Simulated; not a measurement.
# YI3 (ReO3 type): a single-point run

The task is a single-point run on YI3 (ReO3 type). The structure is shown as the input types it.

Method: DFT PBE, scalar-relativistic, plane waves, PAW.

### 1 The structure to begin with

It takes space group Pm-3m (No. 221, cubic). The conventional cell has a = 6.035 Å, b = 6.035 Å, c = 6.035 Å, α = 90.00°, β = 90.00°, γ = 90.00°. Y (site symmetry m-3m) has 6 I at 3.02 Å in its first shell of neighbours. I (site symmetry 4/mmm) is surrounded by 2 Y at 3.02 Å.

As a file:

```cif
data_structure
_symmetry_space_group_name_H-M 'Pm-3m'
_symmetry_Int_Tables_number 221
_cell_length_a 6.0352
_cell_length_b 6.0352
_cell_length_c 6.0352
_cell_angle_alpha 90.000
_cell_angle_beta 90.000
_cell_angle_gamma 90.000
_cell_volume 219.82
loop_
_atom_site_label
_atom_site_type_symbol
_atom_site_symmetry_multiplicity
_atom_site_Wyckoff_symbol
_atom_site_fract_x
_atom_site_fract_y
_atom_site_fract_z
_atom_site_occupancy
Y1 Y 1 a 0.00000 0.00000 0.00000 1
I1 I 3 d 0.50000 0.00000 0.00000 1
```

### 2 The calculation

input.yaml

```yaml
crystal:
  lattice:
    - [6.0351815485, 0.0, 0.0]
    - [0.0, 6.0351815485, 0.0]
    - [0.0, 0.0, 6.0351815485]
  atoms:
    - { symbol: "Y", position: [0.0, 0.0, 0.0] }
    - { symbol: I, position: [0.5, 0.0, 0.0] }
    - { symbol: I, position: [0.0, 0.0, 0.5] }
    - { symbol: I, position: [0.0, 0.5, 0.0] }
basis:
  ecutwfc: 420
  ecutrho_ratio: 4
kpoints:
  mp_grid: { grid: [6, 6, 6] }
hamiltonian:
  xc: pbe
scf:
  occupations: { method: fixed }
  max_iter: 75
output:
  forces: true
  stress: true
```

The run is started by

```bash
> dft run input.yaml --threads 2 --pin off --max-ram 2662MiB --backend cpu --events-out ev --progress --plain --runs-dir out
```

What happens when this is run?

The program finished normally. That alone doesn't make the input a sound one.

Fixed occupations are right only where a gap separates filled from empty bands at every k-point. This system has one (2.09 eV on the mesh), so they are sound here.

The occupations need no remedy; a run with other occupations serves as a check.

Timing: of two timed runs behind this (inputs of 4 atoms), the shorter needed 3.4 s of wall time and the longer 4.2 s, on 2 threads of Arm Neoverse V2. Of these: PBE single point, 4.2 s. The hosts were shared, and the program was a development build.
